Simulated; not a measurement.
What a trial cell of PdI relaxes into

Level of theory: DFT PBE, scalar-relativistic, plane waves, PAW. Cutoff 420 eV, Γ-centred k mesh, Gaussian smearing, no spin polarisation in the final step.

A relaxed cell is given with its space group left out.

```xyz
4
Lattice="4.3409 0.0000 0.0000 -2.1704 3.7593 0.0000 0.0000 0.0000 5.9293" Properties=species:S:1:pos:R:3 pbc="T T T"
Pd    0.0000    0.0000    0.0000
Pd    0.0000    0.0000    2.9647
I     0.0000    2.5062    1.4823
I     2.1704    1.2531    4.4470
```

The zero of energy is the elements' standard structures at the same level; no fitted shifts are applied.

Q: What space group does it have?

A: P6_3/mmc (No. 194). Conventional cell: a = 4.341 Å, c = 5.929 Å. Pd has 6 I at 2.91 Å and 2 Pd at 2.96 Å; I has 6 Pd at 2.91 Å.

Q: What is its formation energy per atom?

A: 0.00 eV/atom.

Q: Is it a metal?

A: Yes, bands cross the Fermi level on the 12×12×8 mesh.

The final run used a 12×12×8 mesh on its 4-atom cell and 0.10 eV smearing. For metals, differences of a few meV/atom aren't resolved. Spin–orbit coupling is left out. The cell came from a trial start, so PdI may not exist in this structure.

Cost: 3 runs of about 0.83 core-minutes in all, on Intel Xeon Platinum 8581C (Emerald Rapids) (shared hosts).